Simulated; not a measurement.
**La2SeO2 (P-3m1): the equilibrium volume**

Aim: the volume at which the pressure of La2SeO2 (P-3m1) vanishes. The cell was built by placing the elements on the sites of a structure type; the runs don't test whether it is the stable form.

Program: an electronic-structure code. Level of theory: DFT PBE, scalar-relativistic, plane waves, PAW. These are calculated values, not measurements.

1 further run of the same task is left out (set aside as unsound or not needed). Runs told in other sessions of the task aren't counted.

## (1) The system as given

The structure is trigonal, space group P-3m1 (No. 164). Conventional cell: a = 4.005 Å, b = 4.005 Å, c = 7.083 Å, α = 90.00°, β = 90.00°, γ = 120.00°. Around La (site symmetry 3m) lie 4 O at 2.38 to 2.39 Å and 3 Se at 3.09 Å. O (site symmetry 3m) has 4 La at 2.38 to 2.39 Å in its first shell of neighbours. Se (site symmetry -3m) has 6 La at 3.09 Å in its first shell of neighbours.

As a file:

```
La O Se
1.0
     4.00509    0.00000    0.00000
    -2.00254    3.46851    0.00000
     0.00000    0.00000    7.08308
La O Se
2 2 1
Direct
  0.33333 0.66667 0.28969
  0.66667 0.33333 0.71031
  0.33333 0.66667 0.62555
  0.66667 0.33333 0.37445
  0.00000 0.00000 0.00000
```

## (2) The first run (PBE, 6×6×4 mesh)

The input, input.yaml:

```yaml
crystal:
  lattice:
    - [4.0050869231, 0.0, 0.0]
    - [-2.0025434615, 3.4685070198, 0.0]
    - [0.0, 0.0, 7.0830762972]
  atoms:
    - { symbol: La, position: [0.3333333333, 0.6666666667, 0.289692015] }
    - { symbol: La, position: [0.6666666667, 0.3333333333, 0.710307985] }
    - { symbol: O, position: [0.3333333333, 0.6666666667, 0.6255541272] }
    - { symbol: O, position: [0.6666666667, 0.3333333333, 0.3744458728] }
    - { symbol: Se, position: [0.0, 0.0, 0.0] }
basis:
  ecutwfc: 420
kpoints:
  mp_grid: { grid: [6, 6, 4] }
hamiltonian:
  xc: pbe
scf:
  occupations: { method: gaussian, width: 0.1 }
output:
  forces: true
  stress: true
  eigenvalues: true
```

Run with:

```
$ dft run input.yaml --threads 8 --pin off --max-ram 14336MiB --backend cpu --events-out ev --progress --plain --runs-dir out
```

Log (excerpt; [...] marks lines left out):

```text
Warning: RAYON_NUM_THREADS=8 ignored (pool sized by the plan → 8); use --threads N
[...]
Pseudopotentials: kind: paw
Pseudopotential: La, paw, valence charge 11, recommended cutoff 420 eV (normal), La.paw
Pseudopotential: O, paw, valence charge 6, recommended cutoff 420 eV (normal), O.paw
Pseudopotential: Se, paw, valence charge 16, recommended cutoff 420 eV (normal), Se.paw
Functional definition: PBE
[...]
Crystal: 5 atoms, lattice volume = 98.396 Å³
Basis set: ecut = 420 eV, 1943 PW (Γ), exchange–correlation on 54×54×96 points (8 copies of the dense FFT grid, shifted against one another)
Bands: 30, of which v1, the nominal top of the filled ones, is band 25 counted from 1 (24 counted from 0)
Symmetry: 12 space group operations
Space group: P-3m1 (ITA 164), of the structure as read, at distance tolerance 4.6e-5 Å
k-points: 24 of 144
[...]
SCF iter   1: F=—  HF=-19114.537351 eV  |F-HF|=—  |Δ(HF+E_count)|=         —  Δρ=2.40e-3  dr2=3.70e-3  ethr=1.77e-3  ⟨swp⟩=5.2  Hψ=3052  notcnv=0
[...]
SCF iter   7: F=-19114.539824 eV  HF=-19114.539824 eV  |F-HF|=7.64e-8  |Δ(HF+E_count)|=   1.76e-6  Δρ=6.43e-6  dr2=4.33e-8  ethr=2.00e-10  ⟨swp⟩=6.5  Hψ=3644  notcnv=0
[...]
SCF converged after 7 iterations
Free energy (F): -19114.539824 eV
[...]
E sigma→0 (E₀):  -19114.539824 eV
Fermi energy:    11.562157 eV
[...]
--- Forces (eV/Å), atoms counted from 1 ---
  atom   1  La    -0.00000000     0.00000000    -0.61684054
  atom   2  La     0.00000000    -0.00000000     0.61684054
  atom   3  O      0.00000000     0.00000000    -0.06225776
  atom   4  O     -0.00000000    -0.00000000     0.06225776
  atom   5  Se     0.00000000     0.00000000     0.00000000
[...]
--- Stress (GPa, compression-positive) ---
        7.328712       0.000000      -0.000000
        0.000000       7.328712      -0.000000
       -0.000000      -0.000000       6.614415
  P = ⅓ Tr σ = 7.0906 GPa (70.906 kbar)
--- Band table (eV; the first three rows and the last of 24) ---
[...]
```

Wall time 0.43 s (8 threads of AMD EPYC 9R45 (Zen 5), shared host); peak memory 0.6 GiB.

Read off: volume 19.679 Å³/atom, pressure 7.09 GPa, mesh gap 2.29 eV.

## (3) Full relaxation (PBE, 6×6×4 mesh)

Edit input.yaml of step 2 so:

```diff
@@ -23 +23,6 @@
   eigenvalues: true
+relax:
+  adjacent_minimum: "off"
+  f_tol: 0.05
+  max_steps: 50
+  cell: { stress_tol: 0.5 }
```

Run with:

```
$ dft run input.yaml --threads 8 --pin off --max-ram 14336MiB --backend cpu --events-out ev --progress --plain --runs-dir out
```

Log:

```text
Warning: RAYON_NUM_THREADS=8 ignored (pool sized by the plan → 8); use --threads N
Engine: dft, x86_64-unknown-linux-gnu
[... 5 set-up lines as earlier in the session ...]
  parameter kappa = 0.804
  parameter beta = 0.06672455060314922
  exchange = pbe_x(kappa = kappa, mu = beta*pi^2/3)
  correlation = pbe_c(beta = beta)
Crystal: 5 atoms, lattice volume = 98.396 Å³
Basis set: ecut = 420 eV, 1943 PW (Γ), exchange–correlation on 54×54×96 points (8 copies of the dense FFT grid, shifted against one another)
Bands: 30, of which v1, the nominal top of the filled ones, is band 25 counted from 1 (24 counted from 0)
[... 2 set-up lines as earlier in the session ...]
k-points: 24 of 144
Non-local potential: La, projectors of the file, l = 0: 3, l = 1: 2, l = 2: 2, l = 3: 3
Non-local potential: O, projectors of the file, l = 0: 2, l = 1: 2, l = 2: 1
Non-local potential: Se, projectors of the file, l = 0: 2, l = 1: 2, l = 2: 3, l = 3: 1
PAW form: soft (Blöchl's): semilocal exchange-correlation on the pseudo side does not see the compensation charge
PAW one-centre angular grid: La, 590 points (default); XC on 64 Gauss nodes
PAW one-centre angular grid: O, 110 points (default); XC on 64 Gauss nodes
PAW one-centre angular grid: Se, 590 points (default); XC on 64 Gauss nodes
Initial density: superposition of atomic densities (neutral atoms: chi_scale 0, normalization atom), corrected by the library's trained network
Initial wavefunctions: pseudopotential atomic-orbital guess
Functional: x = pbe(κ = 0.804, μ = 0.2195149727645171), c = pbe(β = 0.06672455060314922)
SCF iter   1: F=—  HF=-19114.537351 eV  |F-HF|=—  |Δ(HF+E_count)|=         —  Δρ=2.40e-3  dr2=3.70e-3  ethr=1.77e-3  ⟨swp⟩=5.2  Hψ=3052  notcnv=0
preconditioner: auto → Resta (q_TF=auto, 2.437 Å⁻¹)  ε∞=4.5  [insulator: Δε(μ)=2.325 eV  Ē_g=12.079 eV  σ=0.100 eV  W_gap=1.00  n_scr=22 (ndim 8)  ℏωp=22.5 eV  f_vac=0.018  D(μ)=0.00/eV (n_scr^D=0)  ε∞_Penn≈4.5]
SCF iter   2: F=—  HF=-19114.538569 eV  |F-HF|=—  |Δ(HF+E_count)|=   1.22e-3  Δρ=1.29e-3  dr2=8.77e-4  ethr=7.40e-6  ⟨swp⟩=2.0  Hψ=1401  notcnv=0
SCF iter   3: F=—  HF=-19114.539645 eV  |F-HF|=—  |Δ(HF+E_count)|=   1.08e-3  Δρ=4.55e-4  dr2=2.04e-4  ethr=1.75e-6  ⟨swp⟩=2.0  Hψ=1296  notcnv=0
SCF iter   4: F=—  HF=-19114.539720 eV  |F-HF|=—  |Δ(HF+E_count)|=   7.51e-5  Δρ=1.76e-4  dr2=4.38e-5  ethr=4.08e-7  ⟨swp⟩=2.0  Hψ=1286  notcnv=0
SCF iter   5: F=—  HF=-19114.539817 eV  |F-HF|=—  |Δ(HF+E_count)|=   9.67e-5  Δρ=1.04e-4  dr2=1.16e-5  ethr=8.77e-8  ⟨swp⟩=2.0  Hψ=1128  notcnv=0
SCF iter   6: F=—  HF=-19114.539822 eV  |F-HF|=—  |Δ(HF+E_count)|=   5.83e-6  Δρ=3.28e-5  dr2=1.04e-6  ethr=2.32e-8  ⟨swp⟩=2.0  Hψ=1293  notcnv=0
SCF iter   7: F=-19114.539824 eV  HF=-19114.539824 eV  |F-HF|=7.66e-8  |Δ(HF+E_count)|=   1.76e-6  Δρ=6.42e-6  dr2=4.31e-8  ethr=2.00e-10  ⟨swp⟩=10.8  Hψ=3908  notcnv=0
SCF 1 converged in 7 iterations: F = -19114.539824 eV  dr2 = 4.31e-8
relax step   1: F+E_penalty+E_count = -19114.53982432 eV  Δ(F+E_penalty+E_count) = +0.000e0 eV  max|allowed force component| = 6.168e-1 eV/Å  Δτ_max = 0.0000 Å  P = +7.091 GPa  Ω = 98.396 Å³  (7 SCF iters, dr2 threshold 1.00e-7 eV, accepted)
[... 15 lines left out ...]
relax step   2: F+E_penalty+E_count = -19114.48182813 eV  Δ(F+E_penalty+E_count) = +5.800e-2 eV  max|allowed force component| = 9.439e-1 eV/Å  Δτ_max = 0.0384 Å  P = -6.229 GPa  Ω = 111.309 Å³  energy of the carried Pulay correction = -1.805e-2 eV  (8 SCF iters, dr2 threshold 5.00e-7 eV, rejected (line search))
[... 14 lines left out ...]
relax step   3: F+E_penalty+E_count = -19114.66456677 eV  Δ(F+E_penalty+E_count) = -1.247e-1 eV  max|allowed force component| = 9.244e-2 eV/Å  Δτ_max = 0.0075 Å  P = +0.270 GPa  Ω = 104.155 Å³  energy of the carried Pulay correction = -8.331e-3 eV  (9 SCF iters, accepted)
[... 9 lines left out ...]
relax step   4: F+E_penalty+E_count = -19114.66362811 eV  Δ(F+E_penalty+E_count) = +9.387e-4 eV  max|allowed force component| = 1.764e-1 eV/Å  Δτ_max = 0.0162 Å  P = +0.059 GPa  Ω = 104.223 Å³  energy of the carried Pulay correction = -8.427e-3 eV  (5 SCF iters, dr2 threshold 5.00e-7 eV, rejected (line search))
[... 11 lines left out ...]
relax step   5: F+E_penalty+E_count = -19114.66559920 eV  Δ(F+E_penalty+E_count) = -1.032e-3 eV  max|allowed force component| = 2.178e-2 eV/Å  Δτ_max = 0.0081 Å  P = +0.015 GPa  Ω = 104.383 Å³  energy of the carried Pulay correction = -8.652e-3 eV  (7 SCF iters, accepted)
[... 10 lines left out ...]
relax step   6: F+E_penalty+E_count = -19114.67783415 eV  Δ(F+E_penalty+E_count) = -1.223e-2 eV  max|allowed force component| = 2.130e-2 eV/Å  Δτ_max = 0.0000 Å  P = +0.212 GPa  Ω = 104.383 Å³  stress off target by 2.86e-1 GPa  SCF on the basis re-selected at this cell (its energy is not comparable with the rows above)  (5 SCF iters)
basis re-selected at this cell: Δ(F+E_penalty+E_count) = -1.223e-2 eV, ΔP = +0.197 GPa vs the last step (what re-selecting the basis moved, of the pressure what is left beyond the Pulay correction that the steps carried, after the strain that the cell walked since its last selection, with what the two solves' SCF thresholds leave and, on support functions, any second-order correction that the steps lacked; it is no measure of the basis error at this ecutwfc). The dense FFT grid was sized anew with the basis: this SCF ran on 30×30×50 points, the steps before it on 27×27×48, so part of this shift can come from that change (see relax.cell in the input reference). This SCF's stress stands 2.86e-1 GPa from its target on what of the cell is left free (relax.cell.stress_tol is 5.00e-1 GPa) and its largest allowed force component is 2.13e-2 eV/Å (relax.f_tol is 5.00e-2 eV/Å): within both
SCF converged after 5 iterations
Free energy (F): -19114.677834 eV
Harris-Foulkes:  -19114.677834 eV  (|F-HF|=2.69e-9)
Internal energy: -19114.677834 eV  (E = F + TS)
E sigma→0 (E₀):  -19114.677834 eV
Fermi energy:    10.718140 eV
--- Per-component energies (eV) ---
  E_band       = -404.676047
  E_kinetic    = 854.619296
  E_local      = -3815.765483  (includes V_loc(G=0)·N_el)
  E_nonlocal   = -308.225712
  E_hartree    = 1714.895355
  E_xc         = -533.429674
  E_vxc        = -585.418564  (∫ρ·V_xc dr)
  E_paw        = -13060.577750  (= ΣΔE_a)
  E_vpaw       = 20.316437  (= ΣTr[D̂ρ^β])
  E_aug_tail   = 0.004200  (compensation charges beyond the density's cutoff)
  E_ewald      = -3966.198067
  E_smearing   = -0.000000  (= −TS)
  E_closure    = 0.000000  (closes the sum)
  Σ components = -19114.677834   (vs F -19114.677834, Δ=0.00e0)
--- Forces (eV/Å), atoms counted from 1 ---
  atom   1  La     0.00000000     0.00000000     0.00796602
  atom   2  La    -0.00000000    -0.00000000    -0.00796602
  atom   3  O      0.00000000     0.00000000    -0.02129520
  atom   4  O     -0.00000000    -0.00000000     0.02129520
  atom   5  Se     0.00000000     0.00000000     0.00000000
  max |Σ_I F_I| component: 3.47e-17 eV/Å
--- Stress (GPa, compression-positive) ---
        0.286470      -0.000000      -0.000000
       -0.000000       0.286470      -0.000000
       -0.000000      -0.000000       0.064332
  P = ⅓ Tr σ = 0.2124 GPa (2.124 kbar)
--- Band table (eV; the first three rows and the last of 24) ---
  k-point 0: bands = ["-36.1250", "-36.1229", "-36.1229", "-36.1028", "-36.1028", "-21.4787", "-21.3508", "-8.1214", "-7.1052", "-5.0541", "-5.0541", "-4.9019", "-4.9019", "-4.8713", "-4.5963", "-1.2209", "6.3870", "6.3870", "6.6118", "6.6118", "6.6309", "6.8857", "8.8890", "9.4069", "9.4069", "11.9214", "13.1271", "13.1271", "13.1600", "13.3552"]
[... 3 lines left out ...]
--- Relaxed structure (5 steps of the walk, 3 accepted, 1 SCFs on fresh bases) ---
  F+E_penalty+E_count = -19114.67783415 eV   max|allowed force component| = 2.130e-2 eV/Å   (the final SCF, on the basis selected at the relaxed cell)
  cell:  # Å, volume = 104.3834 Å³
    - [4.0940946638842615, -2.950899638127814e-11, 4.807203324397962e-18]
    - [-2.0470473319165747, 3.5455899844368375, -4.000734273475605e-29]
    - [8.501635189605554e-18, 4.9084213651073586e-18, 7.190931103700394]
  atoms:
    - { symbol: La, position: [0.33333333333333337, 0.6666666666666667, 0.28822838787252625] }
    - { symbol: La, position: [0.6666666666666667, 0.3333333333333334, 0.711771612127474] }
    - { symbol: O, position: [0.33333333333333337, 0.6666666666666667, 0.6244303774220861] }
    - { symbol: O, position: [0.6666666666666667, 0.3333333333333334, 0.375569622577914] }
    - { symbol: Se, position: [-1.2003212214487875e-34, -6.0153377082881625e-36, 4.8982204996508574e-20] }
```

It took 2.5 s on 8 threads of AMD EPYC 9R45 (Zen 5), shared host; peak memory 0.65 GiB.

Step by step:

```
step  energy from step 1 (meV/atom)  largest force component (eV/Å)  pressure (GPa)  volume (Å³/atom)
   1                            0.0                           0.617            7.09            19.679
   2                           11.6                           0.944           -6.23            22.262
   3                          -24.9                           0.092            0.27            20.831
   4                          -24.8                           0.176            0.06            20.845
   5                          -25.2                           0.022            0.02            20.877
   6                          -27.6                           0.021            0.21            20.877
```

Step 1 is the start. Steps 2, 4 were tried and not accepted. Step 6 repeats the geometry before it on a plane-wave basis chosen anew for the final cell, which shifts the energy by -2.4 meV/atom.

Result: volume 20.877 Å³/atom, pressure 0.21 GPa, mesh gap 2.41 eV.

(Part 1 of 2 ends here.)
